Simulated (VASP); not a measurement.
# BaH4 (R-3m) in VASP: settings compared, part 2 of 2

VASP 6.6.1. The steps go on from the part before.

## (4) Relaxation of cell and atoms, PBE+TS-HI

Input file INCAR:

```
PREC = Accurate ; ENCUT = 600
EDIFF = 1E-6 ; ISMEAR = -1
SIGMA = 0.05 ; LREAL = False
LASPH = True ; NELM = 80
ALGO = Normal ; ISIF = 3
LWAVE = False ; LCHARG = False
GGA = PE ; IVDW = 21
IBRION = 2 ; NSW = 60
EDIFFG = -0.01
```

Input file KPOINTS:

```
Automatic mesh
0
Gamma
  5 5 5
```

Input file POSCAR:

```
BaH4
1.0
    2.2908200000      1.3226000000      3.5362500000
   -2.2908200000      1.3226000000      3.5362500000
    0.0000000000     -2.6452100000      3.5362500000
Ba H
1 4
Direct
    0.0000000000      0.0000000000      0.0000000000
    0.7408700000      0.7408700000      0.7408700000
    0.2591300000      0.2591300000      0.2591300000
    0.4636900000      0.4636900000      0.4636900000
    0.5363100000      0.5363100000      0.5363100000
```

Potentials or basis: VASP PAW PBE potentials, release 64 (Ba_sv, H).

The run is started by

```bash
$ cat potpaw_PBE.64/Ba_sv/POTCAR potpaw_PBE.64/H/POTCAR > POTCAR
$ mpirun -np 1 vasp_std > vasp.out
```

OUTCAR:

```text
PREC = Accurate
   ENCUT = 600
   EDIFF = 1E-6
   ISMEAR = -1
   LREAL = False
   LASPH = True
   NELM = 80
   ISIF = 3
   GGA = PE
   IVDW = 21
   IBRION = 2
   NSW = 60
   EDIFFG = -0.01
  IVDW =  21

 ion  position               nearest neighbor table
   1  0.000  0.000  0.000-   2 2.75   3 2.75   2 2.76   3 2.76   2 2.76   2 2.76   3 2.76   3 2.76

   2  0.741  0.741  0.741-   1 2.75   1 2.76   1 2.76   1 2.76
   3  0.259  0.259  0.259-   1 2.75   1 2.76   1 2.76   1 2.76
   4  0.464  0.464  0.464-   5 0.77
   5  0.536  0.536  0.536-   4 0.77

  LATTYP: Found a trigonal (rhomboedric) cell.
 ALAT       =     4.4161285188
 COS(alpha) =     0.4618188031

  Lattice vectors:

 A1 = (   2.2908200000,   1.3226000000,   3.5362500000)
 A2 = (  -2.2908200000,   1.3226000000,   3.5362500000)
 A3 = (   0.0000000000,  -2.6452100000,   3.5362500000)

Analysis of symmetry for initial positions (statically):
=====================================================================
 Subroutine PRICEL returns:
 Original cell was already a primitive cell.

 Routine SETGRP: Setting up the symmetry group for a
 trigonal (rhombohedral) supercell.

 Subroutine GETGRP returns: Found 12 space group operations
 (whereof 12 operations were pure point group operations)
 out of a pool of 12 trial point group operations.

The static configuration has the point symmetry D_3d.

Analysis of symmetry for dynamics (positions and initial velocities):
=====================================================================
 Subroutine PRICEL returns:
 Original cell was already a primitive cell.

 Routine SETGRP: Setting up the symmetry group for a
 trigonal (rhombohedral) supercell.

 Subroutine GETGRP returns: Found 12 space group operations
 (whereof 12 operations were pure point group operations)
 out of a pool of 12 trial point group operations.

The dynamic configuration has the point symmetry D_3d.

 Subroutine INISYM returns: Found 12 space group operations
 (whereof 12 operations are pure point group operations),
 and found     1 'primitive' translations

----------------------------------------------------------------------------------------

                                     Primitive cell

  volume of cell :      64.2858

  direct lattice vectors                    reciprocal lattice vectors
     2.290820000  1.322600000  3.536250000     0.218262456  0.126014098  0.094261931
    -2.290820000  1.322600000  3.536250000    -0.218262456  0.126014098  0.094261931
     0.000000000 -2.645210000  3.536250000     0.000000000 -0.252028197  0.094261575

  length of vectors
     4.416128519  4.416128519  4.416129528     0.269078733  0.269078733  0.269078904

  position of ions in fractional coordinates (direct lattice)
     0.000000000  0.000000000  0.000000000
     0.740870000  0.740870000  0.740870000
     0.259130000  0.259130000  0.259130000
     0.463690000  0.463690000  0.463690000
     0.536310000  0.536310000  0.536310000

  ion indices of the primitive-cell ions
   primitive index   ion index
                 1           1
                 2           2
                 3           3
                 4           4
                 5           5

----------------------------------------------------------------------------------------

 KPOINTS: Automatic mesh

Automatic generation of k-mesh.
 Grid dimensions read from file:
 generate k-points for:    5    5    5

 Generating k-lattice:

  Cartesian coordinates                     Fractional coordinates (reciprocal lattice)
     0.043652491  0.025202820  0.018852386     0.200000000  0.000000000  0.000000000
    -0.043652491  0.025202820  0.018852386     0.000000000  0.200000000  0.000000000
     0.000000000 -0.050405639  0.018852315     0.000000000  0.000000000  0.200000000

  Length of vectors
     0.053815747  0.053815747  0.053815781

  Shift w.r.t. Gamma in fractional coordinates (k-lattice)
     0.000000000  0.000000000  0.000000000

 Subroutine IBZKPT returns following result:
 ===========================================

 Found     19 irreducible k-points:

 Following reciprocal coordinates:
            Coordinates               Weight
  0.000000  0.000000  0.000000      1.000000
  0.200000  0.000000  0.000000      6.000000
  0.400000 -0.000000 -0.000000      6.000000
  0.200000  0.200000  0.000000      6.000000
  0.400000  0.200000 -0.000000     12.000000
 -0.400000  0.200000  0.000000     12.000000
[... 11 lines left out ...]
  0.400000  0.400000  0.400000      2.000000
 -0.400000  0.400000  0.400000      6.000000
   k-points           NKPTS =     19   k-points in BZ     NKDIM =     19   number of bands    NBANDS=     11
   number of dos      NEDOS =    301   number of ions     NIONS =      5
   total plane-waves  NPLWV =  46656
   dimension x,y,z NGX =    36 NGY =   36 NGZ =   36
   dimension x,y,z NGXF=    72 NGYF=   72 NGZF=   72
   ions per type =               1   4
   NGX,Y,Z   is equivalent  to a cutoff of  13.55, 13.55, 13.55 a.u.
   NGXF,Y,Z  is equivalent  to a cutoff of  27.10, 27.10, 27.10 a.u.
 SYSTEM =  unknown system
   PREC   = accura    normal or accurate (medium, high low for compatibility)
   ISTART =      0    job   : 0-new  1-cont  2-samecut
   ICHARG =      2    charge: 1-file 2-atom 10-const
   ISPIN  =      1    spin polarized calculation?
   LNONCOLLINEAR =      F non collinear calculations
   LSORBIT =      F    spin-orbit coupling
   LASPH  =      T    aspherical Exc in radial PAW
   ENCUT  =  600.0 eV  44.10 Ry    6.64 a.u.   8.82  8.82  8.82*2*pi/ulx,y,z
   NELM   =     80;   NELMIN=  2; NELMDL= -5     # of ELM steps
   EDIFF  = 0.1E-05   stopping-criterion for ELM
   LREAL  =      F    real-space projection
   EDIFFG = -.1E-01   stopping-criterion for IOM
   NSW    =     60    number of steps for IOM
   IBRION =      2    ionic relax: 0-MD 1-quasi-New 2-CG
   NFREE  =      1    steps in history (QN), initial steepest desc. (CG)
   ISIF   =      3    stress and relaxation
   ISYM   =      2    0-nonsym 1-usesym 2-fastsym
   POTIM  = 0.5000    time-step for ionic-motion
   TEBEG  =    0.0;   TEEND  =   0.0 temperature during run
   PSTRESS=    0.0 pullay stress
   NELECT =      14.0000    total number of electrons
   NUPDOWN=      -1.0000    fix difference up-down
   EMIN   =  10.00;   EMAX   =-10.00  energy-range for DOS
   EFERMI =   0.00;   METHOD = LEGACY
   ISMEAR =    -1;   SIGMA  =   0.05  broadening in eV -4-tet -1-fermi 0-gaus
   EFERMI_NEDOS =   21; number of points for ismear=-14 and -15
   IALGO  =     38    algorithm
   IMIX   =      4    mixing-type and parameters
     AMIX     =   0.40;   BMIX     =  1.00
     AMIX_MAG =   1.60;   BMIX_MAG =  1.00
  volume/ion in A,a.u.               =      12.86        86.76
  Fermi-wavevector in a.u.,A,eV,Ry     =   0.984946  1.861279 13.199275  0.970119
  Thomas-Fermi vector in A             =   2.116217
   LORBIT       =      0    0 simple, 1 ext, 2 COOP (PROOUT), +10 PAW based schemes
   GGA     = PE    functional components
   LHFCALC =     F    Hartree Fock is set to
   AEXX    =    0.0000 exact exchange contribution
   IVDW    =    21    specifies the selected vdW correction
   LEPSILON=     F    determine dielectric tensor
   LRPA    =     F    only Hartree local field effects (RPA)
 conjugate gradient relaxation of ions
 non-spin polarized calculation
  energy-cutoff  :      600.00
  volume of cell :       64.29
 maximum number of plane-waves:      2156
   NGX = 17   NGY = 17   NGZ = 17

--------------------------------------- Ionic step        1  -------------------------------------------

 number of electron      14.0000000 magnetization

 Free energy of the ion-electron system (eV)
  ---------------------------------------------------
  ext. energy  EPLUGINS =         0.00000000
  ---------------------------------------------------
  free energy    TOTEN  =       -16.78818569 eV

  energy without entropy =      -16.78818569  energy(sigma->0) =      -16.78818569

------------------------ aborting loop because EDIFF is reached ----------------------------------------

  Hirshfeld charges:
            ion         q(e)
   ------------------------------
      1     Ba          0.347
      2     H          -0.187
      3     H          -0.187
      4     H           0.014
      5     H           0.014
[... 124 lines left out ...]
  FREE ENERGIE OF THE ION-ELECTRON SYSTEM (eV)
  ---------------------------------------------------
  free  energy   TOTEN  =       -17.3729743788 eV

  energy  without entropy=      -17.3729743788  energy(sigma->0) =      -17.37297438

[... ionic steps 4 to 16 ...]

--------------------------------------- Ionic step       17  -------------------------------------------

 number of electron      13.9999999 magnetization

------------------------ aborting loop because EDIFF is reached ----------------------------------------
[... 85 lines left out ...]
--------------------------------------- Ionic step       19  -------------------------------------------

 number of electron      13.9999999 magnetization

 Free energy of the ion-electron system (eV)
  ---------------------------------------------------
  ext. energy  EPLUGINS =         0.00000000
  ---------------------------------------------------
  free energy    TOTEN  =       -16.77100255 eV

  energy without entropy =      -16.77100255  energy(sigma->0) =      -16.77100255

 E-fermi :   1.6545     XC(G=0):  -8.5768

 val. band max:        0.6747785550   @ k =   0.0000   0.0000   0.0000
 cond. band min:       3.3053083043   @ k =   0.4000  -0.0000  -0.0000
 fundamental gap:      2.6305297493
 Fermi energy:         1.6544809395

 k-point     1 :       0.0000    0.0000    0.0000
  band No.  band energies     occupation
      1     -26.0334      2.00000
      2     -11.0197      2.00000
      3     -11.0197      2.00000
      4     -10.9833      2.00000
      5      -7.0717      2.00000
      6      -0.8838      2.00000
      7       0.6748      2.00000
      8       3.8233      0.00000
      9       3.8233      0.00000
     10       4.3613      0.00000
     11       5.9155      0.00000
[... 288 lines left out ...]
  FREE ENERGIE OF THE ION-ELECTRON SYSTEM (eV)
  ---------------------------------------------------
  free  energy   TOTEN  =       -17.3671678346 eV

  energy  without entropy=      -17.3671678345  energy(sigma->0) =      -17.36716783

 reached required accuracy - stopping structural energy minimisation
```

CONTCAR:

```text
BaH4
   1.00000000000000
     2.2684027718078075    1.3096575683107750    3.4687284708503410
    -2.2684027718078075    1.3096575683107750    3.4687284708503410
     0.0000000000000000   -2.6193248484251246    3.4687283999162792
  Ba              H
     1     4
Direct
     0.0000000000000000    0.0000000000000000    1.0000000000000000
     0.7398798262571009    0.7398798262571009    0.7398798262593367
     0.2601201737428991    0.2601201737428991    0.2601201737406632
     0.4629811158305135    0.4629811158305135    0.4629811158368156
     0.5370188841694865    0.5370188841694865    0.5370188841631843

  0.00000000E+00  0.00000000E+00  0.00000000E+00
  0.00000000E+00  0.00000000E+00  0.00000000E+00
  0.00000000E+00  0.00000000E+00  0.00000000E+00
  0.00000000E+00  0.00000000E+00  0.00000000E+00
  0.00000000E+00  0.00000000E+00  0.00000000E+00
```

It took 13 min on 1 thread of Intel Xeon Platinum 8488C (Sapphire Rapids), shared host; peak memory 0.22 GiB.

What came out:

```yaml
Free_energy: -17.3672 eV
Relaxed_volume: 12.37 Å³/atom
Relaxed_cell: a = 4.347 Å, b = 4.347 Å, c = 4.347 Å, α = 62.92°, β = 62.92°, γ = 62.92°
Space_group_after_relaxing_to_0.05_Å: R-3m (No. 166)
Energy_gained_by_relaxing: -2.9 meV/atom
Ionic_steps: 19
Pressure_after_relaxing: -0.1 GPa
Largest_force_after_relaxing: 0.010 eV/Å
Band_gap_on_the_k_mesh: 2.63 eV, indirect (least direct gap 3.08 eV)
Hirshfeld_charges: Ba +0.35; H -0.19, +0.01 e
Dispersion_energy_per_atom: -0.119 eV
```

Forces in eV/Å, atoms in the order of the input:
```
Ba   0.000  0.000  0.000
H    0.000  0.000 -0.010
H    0.000  0.000  0.010
H    0.000  0.000  0.010
H    0.000  0.000 -0.010
```

Step by step:
| step | energy change (eV) | largest force (eV/Å) | pressure (GPa) | volume (Å³) |
| --- | --- | --- | --- | --- |
| 1 | 0.0000 | 0.0721 | -1.30 | 64.29 |
| 2 | 0.0064 | 0.2903 | -0.59 | 63.32 |
| 3 | 0.0085 | 0.3597 | -0.46 | 63.14 |
| 4 | 0.0084 | 0.2449 | -0.27 | 62.68 |
| 5 | 0.0138 | 0.0416 | 0.06 | 61.81 |
| 6 | 0.0171 | 0.0306 | 0.02 | 61.77 |
| 7 | 0.0180 | 0.0218 | 0.05 | 61.68 |
| 8 | 0.0181 | 0.0215 | 0.03 | 61.71 |
| 9 | 0.0179 | 0.0212 | 0.02 | 61.73 |
| 10 | 0.0168 | 0.0202 | -0.05 | 61.80 |
| 11 | 0.0142 | 0.0740 | -0.17 | 61.93 |
| 12 | 0.0150 | 0.0443 | -0.10 | 61.86 |
| 13 | 0.0152 | 0.0375 | -0.11 | 61.87 |
| 14 | 0.0151 | 0.0174 | -0.11 | 61.89 |
| 15 | 0.0144 | 0.0277 | -0.11 | 61.94 |
| 16 | 0.0144 | 0.0175 | -0.10 | 61.93 |
| 17 | 0.0143 | 0.0148 | -0.10 | 61.92 |
| 18 | 0.0143 | 0.0131 | -0.10 | 61.89 |
| 19 | 0.0143 | 0.0099 | -0.08 | 61.83 |

Final structure:
```yaml
crystal:
  lattice:
    - [2.26840, 1.30966, 3.46873]
    - [-2.26840, 1.30966, 3.46873]
    - [0.00000, -2.61932, 3.46873]
  atoms:
    - { symbol: Ba, position: [0.00000, 0.00000, 0.00000] }
    - { symbol: H, position: [0.73988, 0.73988, 0.73988] }
    - { symbol: H, position: [0.26012, 0.26012, 0.26012] }
    - { symbol: H, position: [0.46298, 0.46298, 0.46298] }
    - { symbol: H, position: [0.53702, 0.53702, 0.53702] }
```

Levels at points of the mesh, in eV from the valence-band top:
```csv
k point,band 4,band 5,band 6,band 7,band 8,band 9,band 10,band 11
"(0.00, 0.00, 0.00)",-11.66,-7.75,-1.56,0.00,3.15,3.15,3.69,5.24
```

Caveat: spin-orbit coupling is left out, which moves the levels of the heavy elements; an odd mesh through Γ misses points on the zone boundary, where band edges often lie.

## (5) Relaxation of cell and atoms, PBE+MBD-FI

INCAR, as its differences from that of step 4:

```diff
@@ -6,3 +6,3 @@
 LWAVE = False ; LCHARG = False
-GGA = PE ; IVDW = 21
+GGA = PE ; IVDW = 263
 IBRION = 2 ; NSW = 60
```

KPOINTS is that of step 4.

POSCAR is that of step 4.

The run is started by

```bash
$ cat potpaw_PBE.64/Ba_sv/POTCAR potpaw_PBE.64/H/POTCAR > POTCAR
$ mpirun -np 1 vasp_std > vasp.out
```

It took 11 min on 1 thread of Intel Xeon Platinum 8488C (Sapphire Rapids), shared host; peak memory 0.22 GiB.

Results (log left out):

```
Free energy                            : -17.7257 eV
Relaxed volume                         : 11.63 Å³/atom
Relaxed cell                           : a = 4.255 Å, b = 4.255 Å, c = 4.255 Å, α = 63.04°, β = 63.04°, γ = 63.04°
Space group after relaxing (to 0.05 Å) : R-3m (No. 166)
Energy gained by relaxing              : 2.4 meV/atom
Ionic steps                            : 14
Pressure after relaxing                : 0.0 GPa
Band gap on the k mesh                 : 2.61 eV, indirect (least direct gap 2.95 eV)
Hirshfeld charges                      : Ba +0.35; H -0.19, +0.01 e
Dispersion energy per atom             : -0.204 eV
```

The path:
| step | energy change (eV) | largest force (eV/Å) | pressure (GPa) | volume (Å³) |
| --- | --- | --- | --- | --- |
| 1 | 0.0000 | 0.0811 | -2.80 | 64.29 |
| 2 | -0.0168 | 0.1204 | -1.94 | 62.22 |
| 3 | 0.0006 | 0.2202 | 0.49 | 57.86 |
| 4 | -0.0067 | 0.2073 | 0.11 | 58.44 |
| 5 | -0.0120 | 0.5023 | -0.43 | 58.25 |
| 6 | -0.0109 | 0.0384 | -0.06 | 58.38 |
| 7 | -0.0105 | 0.0380 | -0.04 | 58.38 |
| 8 | -0.0106 | 0.0378 | -0.04 | 58.33 |
| 9 | -0.0102 | 0.0371 | 0.01 | 58.17 |
| 10 | -0.0102 | 0.0370 | 0.03 | 58.15 |
| 11 | -0.0106 | 0.0237 | 0.01 | 58.15 |
| 12 | -0.0116 | 0.0162 | -0.01 | 58.16 |
| 13 | -0.0132 | 0.1011 | -0.11 | 58.14 |
| 14 | -0.0122 | 0.0010 | -0.02 | 58.15 |

Final structure:
```
Ba H
1.0
     2.22454    1.28433    3.39246
    -2.22454    1.28433    3.39246
     0.00000   -2.56867    3.39246
Ba H
1 4
Direct
  0.00000 0.00000 0.00000
  0.73834 0.73834 0.73834
  0.26166 0.26166 0.26166
  0.46175 0.46175 0.46175
  0.53825 0.53825 0.53825
```

Levels at points of the mesh, in eV from the valence-band top:
```tsv
k point	band 5	band 6	band 7	band 8	band 9	band 10
(0.00, 0.00, 0.00)	-7.86	-1.42	0.00	3.17	3.17	3.77
```

Caveat: spin-orbit coupling is left out, which moves the levels of the heavy elements; an odd mesh through Γ misses points on the zone boundary, where band edges often lie.

## (6) The runs side by side

```csv
level,gap on the mesh (eV),pressure (GPa),relaxed volume (Å³/atom),largest force (eV/Å)
PBE+D4,2.58,0.0,12.50,0.01
PBE+TS,2.54,0.0,13.42,0.01
PBE+TS-HI,2.63,-0.1,12.37,0.01
PBE+MBD-FI,2.61,0.0,11.63,-
```

Alike in all rows: task relaxation of cell and atoms; potentials or basis VASP PAW PBE potentials, release 64 (Ba_sv, H); no spin polarisation; cell relaxed; k mesh 5 × 5 × 5; cutoff (eV) 600; smearing fermi-dirac 0.05 eV.

Caveats: spin-orbit coupling is left out, which moves the levels of the heavy elements; an odd mesh through Γ misses points on the zone boundary, where band edges often lie.

Absolute energies hang on the potentials; compare differences alone.
